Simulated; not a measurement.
# BaThO3 (perovskite): other levels of theory at one geometry

Task: rerun one cell of BaThO3 (perovskite) with changes to the functional and spin–orbit coupling, and weigh what each level gives against its time.

Computed with an electronic-structure code (DFT at several levels, plane waves, PAW, unless a step's input says otherwise).

1 further run of the same task is left out (it didn't finish).

**1. The starting structure**

It takes space group Pm-3m (No. 221, cubic). Conventional cell: a = 4.593 Å, b = 4.593 Å, c = 4.593 Å, α = 90.00°, β = 90.00°, γ = 90.00°. Ba (site symmetry m-3m) has 12 O at 3.25 Å as nearest neighbours. Th (site symmetry m-3m) is surrounded by 6 O at 2.30 Å. O (site symmetry 4/mmm) has 2 Th at 2.30 Å and 4 Ba at 3.25 Å as nearest neighbours.

As a file:

```cif
data_structure
_symmetry_space_group_name_H-M 'P 1'
_symmetry_Int_Tables_number 1
_cell_length_a 4.5929
_cell_length_b 4.5929
_cell_length_c 4.5929
_cell_angle_alpha 90.000
_cell_angle_beta 90.000
_cell_angle_gamma 90.000
_cell_volume 96.88
loop_
_atom_site_label
_atom_site_type_symbol
_atom_site_fract_x
_atom_site_fract_y
_atom_site_fract_z
_atom_site_occupancy
Ba1 Ba 0.00000 0.00000 0.00000 1
Th1 Th 0.50000 0.50000 0.50000 1
O1 O 0.00000 0.50000 0.50000 1
O2 O 0.50000 0.50000 0.00000 1
O3 O 0.50000 0.00000 0.50000 1
```

An earlier run at PBE left this cell at 19.377 Å³/atom and 0.00 GPa (6×6×6 mesh), mesh gap 3.21 eV.

Levels to run: PBE+SOC; r²SCAN; PBEsol; LDA; HSE06. Hardware: 4 threads of AMD EPYC 9R45 (Zen 5), shared host.

**2. PBE+SOC**

Input file input.yaml:

```yaml
crystal:
  lattice:
    - [4.5928556442, 0.0, 0.0]
    - [0.0, 4.5928556442, 0.0]
    - [0.0, 0.0, 4.5928556442]
  atoms:
    - { symbol: Ba, position: [0.0, 0.0, 0.0] }
    - { symbol: Th, position: [0.5, 0.5, 0.5] }
    - { symbol: O, position: [0.0, 0.5, 0.5] }
    - { symbol: O, position: [0.5, 0.5, 0.0] }
    - { symbol: O, position: [0.5, 0.0, 0.5] }
basis:
  ecutwfc: 420
  ecutrho_ratio: 4
kpoints:
  mp_grid: { grid: [6, 6, 6] }
hamiltonian:
  xc: pbe
scf:
  occupations: { method: gaussian, width: 0.05 }
output:
  forces: true
  stress: true
  eigenvalues: true
  populations: true
  hubbard: { sites: [{ species: Th, l: f }] }
  dos: { projected: true, de: 0.02 }
  write_density: true
  write_potential: true
  elf: true
  volumetric_format: npy
magnetization:
  noncollinear: true
  spin_orbit: true
```

Launch:

```
$ dft run input.yaml --threads 4 --pin off --max-ram 8192MiB --backend cpu --events-out ev --progress --plain --runs-dir out
```

After this run come: r²SCAN; PBEsol; LDA; HSE06.

Before running it: what results should come out? Wanted: for each run, gap less HSE06's; pressure.

The runs gave:

| level | mesh | gap on the mesh (eV) | gap less HSE06's (eV) | pressure (GPa) | time |
| --- | --- | --- | --- | --- | --- |
| PBE | 6×6×6 | 3.21 | -1.40 | 0.0 | 6.3 s* |
| LDA | 6×6×6 | 2.99 | -1.62 | -6.3 | 0.52 s |
| PBEsol | 6×6×6 | 3.04 | -1.57 | -3.7 | 0.54 s |
| PBE+SOC | 6×6×6 | 2.70 | -1.91 | -0.2 | 2.5 s* |
| r²SCAN | 6×6×6 | 3.74 | -0.87 | -1.4 | 1.2 s |
| HSE06 | 4×4×4 | 4.61 | 0 | -2.2 | 9.7 s |

Times are on 4 threads of AMD EPYC 9R45 (Zen 5), shared host. * Includes bands or densities of states.

The pressure runs from -6.3 GPa (LDA) to 0.0 GPa (PBE); a negative pressure means that level wants a smaller cell, a positive one a larger cell. The gap is widest with HSE06 (4.61 eV) and narrowest with PBE+SOC (2.70 eV). Spin–orbit coupling alone moves the gap by -0.51 eV. Taking HSE06 as the top rung, r²SCAN comes nearest in gap (-0.87 eV) at 4 s of CPU time against 31 s; the meshes differ, and the hybrid has no spin–orbit coupling. Total energies of different levels have different zeros and can't be compared.
